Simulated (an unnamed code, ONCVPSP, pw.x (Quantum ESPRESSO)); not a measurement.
thorium (Th): does the ONCV potential hold in the solid?

* Element: thorium
* Generator: ONCVPSP 4.0.1.1 (patched build)
* Type: optimised norm-conserving Vanderbilt (ONCV)
* Functional: PBE
* Relativity: scalar-relativistic
* Frozen core: [Xe] 4f14 5d10
* Valence charge: 12
* Reference configuration: 6s2 6p6 6d2 7s2
* Partial waves: 6s+7s: rc 2.40 bohr, ncon 4, nbas 8, qcut 3.9 1/bohr, 2 projectors; 6p: rc 2.15 bohr, ncon 4, nbas 7, qcut 4 1/bohr, 3 projectors, debl 0.3 Ha; 6d: rc 4.00 bohr, ncon 3, nbas 8, qcut 3.1 1/bohr, 2 projectors, debl 1.5 Ha; f scattering state at 0.37 Ha: rc 3.30 bohr, ncon 4, nbas 9, qcut 3.6 1/bohr, 2 projectors, debl 2.1 Ha
* Local potential: polynomial inside 1.80 bohr (lpopt 5, dvloc0 0 Ha)
* Core correction: Teter function fitted to the true core (icmod 2), fcfact 0.55

In the p channel the program set the typed energies aside and used -0.857, 0.250, 0.550 Ha. In the f channel the program set the typed energies aside and used -0.140, 1.960 Ha.

Atomic tests: cutoffs needed: 18 Ha and 31 Ha (the cutoffs (Ha) at which the residual kinetic energy of the hardest occupied pseudo-wave falls to 1 and 0.1 mHa per electron); ghost test: no bound ghost flagged; GHOST(+) flagged for s at 35.0 eV, d at 48.5 eV, p at 208.7 eV; largest excitation error: -32 meV (all-electron minus pseudo) for 6s2 6p6 6d2 7s0, out of 4 test configurations.

Crystal test: bcc Th in pw.x 7.5, no spin, 12³ k-points, Fermi–Dirac smearing 0.01 Ry, cutoffs 75/300 Ry. The reference is all-electron LAPW (unnamed code) with the same functional, mesh and smearing; V0 and B0 come from Birch–Murnaghan fits to the pressures at five volumes. Errors are pseudo minus all-electron; Δ is the rms difference of the E(V) curves that follow from these fits, minima aligned, over ±6 % about the mean V0. Mesh and smearing are coarse, so the numbers serve the comparison and aren't converged zero-temperature values; the lattice is a test structure that the element need not adopt.

All-electron: a0 = 4.029 Å (V0 = 32.69 Å³/atom), B0 = 58.8 GPa.

How far does the potential miss the all-electron equation of state?

mean pressure error (GPa): -1.66; a0 (Å): 3.985; a0 error (%): -1.09; B0 error (%): -8.3; Δ (meV/atom): 13.4. The largest radius (4.00 bohr) exceeds half the bond length (3.30 bohr), so the spheres overlap, which is one possible source of error among others. This is a poor potential for the solid. The generator flags a localised state at positive energy (s at 35 eV).

```csv
V (Å³/atom),P all-electron (GPa),P pseudo (GPa)
31.235,2.92,0.69
32.057,1.19,-0.70
32.879,-0.33,-1.96
33.701,-1.69,-3.07
34.523,-2.89,-4.07
```

At the middle volume, how do free energy and pressure move when the wave cutoff is lowered (ecutrho kept at four times it)?

```
cutoff (Ry)  shift of F (meV/atom)  shift of P (GPa)
         34                 +187.2             -0.44
         45                 +150.3             -0.53
         60                  +28.7             -1.11
```

The run at the middle volume (72 k-points, 7 iterations) took about 76 s on one core of a shared host (Neoverse-N1, 64 threads, 124 GiB, load 57).
